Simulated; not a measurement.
The cell is an ordered 4-atom cell of Zn2SeS on the wurtzite lattice (P3m1); cell and atoms were relaxed with r2SCAN. The symmetry is P3m1 (No. 156, trigonal); conventional cell a = 3.903 Å, c = 6.411 Å, 21.14 Å³ an atom. S is surrounded by 4 Zn at 2.33–2.37 Å; Se is surrounded by 4 Zn at 2.42–2.46 Å; Zn is surrounded by 1 S at 2.33 Å and 3 Se at 2.42 Å; Zn is surrounded by 3 S at 2.37 Å and 1 Se at 2.46 Å.

```
S Se Zn
1.0
     3.90302    0.00000    0.00000
    -1.95151    3.38011    0.00000
     0.00000    0.00000    6.41090
S Se Zn
1 1 2
Direct
  0.66667 0.33333 0.00093
  0.33333 0.66667 0.49783
  0.66667 0.33333 0.63684
  0.33333 0.66667 0.11440
```

4 runs of a PAW code on this cell differ in the functional (and in the settings that go with it). Levels are in eV from each run's valence top; v1 is the last filled band, c1 the first empty one.

Run A, mean stress +1.3 GPa (compression positive):

| point | v2 | v1 | c1 | c2 |
| --- | --- | --- | --- | --- |
| Γ | 0.00 | 0.00 | 2.66 | 3.77 |
| M | -1.99 | -1.03 | 4.19 | 4.93 |
| K | -2.52 | -2.43 | 4.80 | 6.58 |

Run B, mean stress +1.1 GPa (compression positive):

| point | v2 | v1 | c1 | c2 |
| --- | --- | --- | --- | --- |
| Γ | 0.00 | 0.00 | 3.31 | 4.45 |
| M | -2.03 | -1.05 | 4.88 | 5.63 |
| K | -2.57 | -2.48 | 5.48 | 7.31 |

Run C, mean stress 0.0 GPa (compression positive):

| point | v2 | v1 | c1 | c2 |
| --- | --- | --- | --- | --- |
| Γ | 0.00 | 0.00 | 2.09 | 3.15 |
| M | -1.89 | -0.98 | 3.55 | 4.27 |
| K | -2.42 | -2.28 | 4.19 | 5.75 |

Run D, mean stress +2.2 GPa (compression positive):

| point | v2 | v1 | c1 | c2 |
| --- | --- | --- | --- | --- |
| Γ | 0.00 | 0.00 | 1.53 | 2.63 |
| M | -1.87 | -0.96 | 3.17 | 3.76 |
| K | -2.37 | -2.24 | 3.90 | 5.20 |

Q: Match the runs to PBE, r2SCAN, HSE06, PBE0.

A: A is HSE06, B is PBE0, C is r2SCAN, D is PBE. In order of the gap: PBE 1.53, r2SCAN 2.09, HSE06 2.66, PBE0 3.31 eV. The stress vanishes for r2SCAN, which relaxed the cell.

(Calculated; spin-unpolarised; the phase may be known or hypothetical.)

Spin-orbit coupling is left out.

The stress of a hybrid is loosely converged in these runs.

The meshes of the hybrids are coarse, so their gaps aren't converged to the digits shown.

Wall times with 4 atoms in the input: PBE band structure, 27 s; r2SCAN single point, 42 s; r2SCAN relaxation, 68 s; PBE relaxation, 2.3 min; HSE06 single point, 8.6 min; PBE0 single point, 9.1 min. They ran on 2 threads of Intel Xeon at 2.5 GHz (Skylake/Cascade Lake). Launch command: `dft run input.yaml --threads 2 --pin off --max-ram 2211MiB --backend cpu --events-out ev --progress --plain --runs-dir out`. Each time covers all that its run computed. The hosts were shared, and the program was a development build.
